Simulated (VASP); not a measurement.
Here is a VASP 6.6.1 calculation.

File POSCAR:

```
AlP
1.0
    3.0979578536      0.0000000000      0.0000000000
    0.0000000000      3.0979578536      0.0000000000
    0.0000000000      0.0000000000      3.0979578536
Al P
1 1
Direct
    0.0000000000      0.0000000000      0.0000000000
    0.5000000000      0.5000000000      0.5000000000
```

Contents of INCAR.step1:

```
SYSTEM = AlP
ALGO = Normal
EDIFF = 1E-5
ENCUT = 520
GGA = PE
ISIF = 2
ISMEAR = -1
LASPH = .TRUE.
LCHARG = .FALSE.
LREAL = .FALSE.
LWAVE = .TRUE.
NBANDS = 11
NELM = 60
PREC = Accurate
SIGMA = 0.02
```

File INCAR.step2:

```
SYSTEM = AlP
AEXX = 0.15
ALGO = Normal
EDIFF = 1E-6
ENCUT = 520
GGA = PE
HFSCREEN = 0.3
ISIF = 2
ISMEAR = -1
ISTART = 1
LASPH = .TRUE.
LCHARG = .FALSE.
LHFCALC = .TRUE.
LREAL = .FALSE.
LWAVE = .FALSE.
NBANDS = 11
NELM = 60
PREC = Accurate
PRECFOCK = Normal
SIGMA = 0.02
```

KPOINTS

```
k-points
0
G
  4 4 4
  0 0 0
```

Potentials or basis: VASP PAW PBE potentials, release 64 (Al, P).

Command:

```bash
$ cat potpaw_PBE.64/Al/POTCAR potpaw_PBE.64/P/POTCAR > POTCAR
$ cp INCAR.step1 INCAR
$ mpirun -np 1 vasp_std > vasp.out
$ cp INCAR.step2 INCAR
$ mpirun -np 1 vasp_std > vasp.out
```

(1) What does it give for the pressure?

(2) Predict the band gap on the k mesh.

## Answers

(1) 1.7 GPa.

(2) none (metal or under the smearing width).

Caveat: the k mesh is coarse (spacing up to 0.51 Å⁻¹), so the values aren't converged; the PAW data sets were made with another functional, which shifts forces and pressure a little.

Cost: the VASP run behind this (2 atoms in its input) took 39 s of wall time on one MPI rank of Intel Xeon 6975P-C (Granite Rapids). The host was shared, so the time is rough.
